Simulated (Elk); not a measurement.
**Turning relativity up and down in Pt (fcc type)**

```xyz
1
Lattice="0.0000 1.9474 1.9474 1.9474 0.0000 1.9474 1.9474 1.9474 0.0000" Properties=species:S:1:pos:R:3 pbc="T T T"
Pt    0.0000    0.0000    0.0000
```

The cell is held at a set volume and isn't relaxed, so it needn't be at zero pressure.

All numbers are LDA results (scalar-relativistic) from Elk 11.2.3 (with local patches), with a Γ-centred 19×19×19 k mesh, Fermi–Dirac smearing of 0.082 eV, R·Kmax = 7.5, lmax = 8, sphere radii Pt 2.40 bohr, no spin polarisation. Methods: all-electron APW+lo with Dirac cores.

Spin–orbit coupling is left out of the bands (the Dirac cores keep it), which matters for the heavy atoms. Elk's basis wasn't converged run by run.

The speed of light is multiplied by the factor in the first column at a fixed cell: 100 is the non-relativistic limit, and factors under 1 make relativity stronger than in nature. Core levels are depths below the Fermi level (valence top where gapped).

```tsv
c/c0	Pt 5s (eV)	Pt 4p splitting (eV)	sphere electrons − Z, Pt
1	98.7	90.68	-1.821
1.15	92.0	64.03	-1.797
1.5	84.5	34.68	-1.760
3	77.6	7.99	?
100	75.5	0.01	?
```

Task: Fill in "sphere electrons − Z, Pt" for the row "3".

Result: -1.715.

Task: Give the missing entry: row "100", column "sphere electrons − Z, Pt".

Result: -1.699.

Task: How does the Pt 4p splitting scale with c?

Result: From c/c0 = 1 to 3 it falls from 90.68 to 7.99 eV, a power of c^-2.21. First-order theory gives c^−2; the excess comes from higher orders in (Z/c)², which pull the p1/2 state in.

Timing: 5 timed runs behind this needed 38 to 40 s of wall time each (median 38 s), on one thread of Intel Xeon 6975P-C (Granite Rapids). Launch command: `OMP_NUM_THREADS=1 elk`. The hosts were shared with other jobs, which can slow a run.
